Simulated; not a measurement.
# Structures of ZnBi3: which is lowest?

Plane-wave DFT with scalar-relativistic PAW potentials, cutoff 420 eV, Γ-centred meshes chosen by cell and gap, Gaussian smearing with energies taken to zero width. Every cell was relaxed (cell and atoms) in a run of its own, within the symmetry of its start. Functional: PBE.

Relaxed structures (starts from databases or built by putting these elements on another compound's sites):
A. P6_3/mmc, 8 atoms in the computed cell, a = 6.906 Å, c = 5.558 Å; sites (symmetry × multiplicity) Zn -6m2 × 2, Bi mm2 × 6; start: built
B. Pm-3n, 8 atoms in the computed cell, a = 6.177 Å; sites (symmetry × multiplicity) Zn m-3. × 2, Bi -4m.2 × 6; start: built
C. R-3c, 8 atoms in the computed cell, a = 7.273 Å, c = 15.375 Å; sites (symmetry × multiplicity) Zn -3. × 6, Bi .2 × 18; start: built

Question: Rank them by energy. Could pressure change the order?

Answer:
```tsv
structure	group	E − E(lowest) (meV/atom)	V (Å³/atom)	gap on mesh (eV)
C	R-3c	0.0	29.34	0.00
A	P6_3/mmc	27.4	28.69	0.00
B	Pm-3n	190	29.46	0.00
```

C is lowest, 27 meV/atom under A. The two lowest differ in volume by under 3 %, too little for a first-order estimate of what pressure does to that pair (other pairs aren't weighed here); with rigid cells even 3 % in favour of the higher one would need about 5 GPa. Other structures may lie lower than all of these, and vibrations aren't counted.

Spin-orbit coupling is left out, which matters for the bands of heavy elements. For Tl, Pb and Bi spin-orbit coupling shifts energies too.

Time and hardware: 3 timed runs behind this (PBE cell relaxation; inputs of 8 atoms) took 98 s to 3.1 min of wall time each, on one thread of Arm Neoverse V1 or Arm Neoverse V2. Launch command: `dft run input.yaml --threads 1 --pin off --max-ram 2560MiB --backend cpu --events-out ev --progress --plain --runs-dir out`. The hosts were shared with other jobs. The program was a development build.
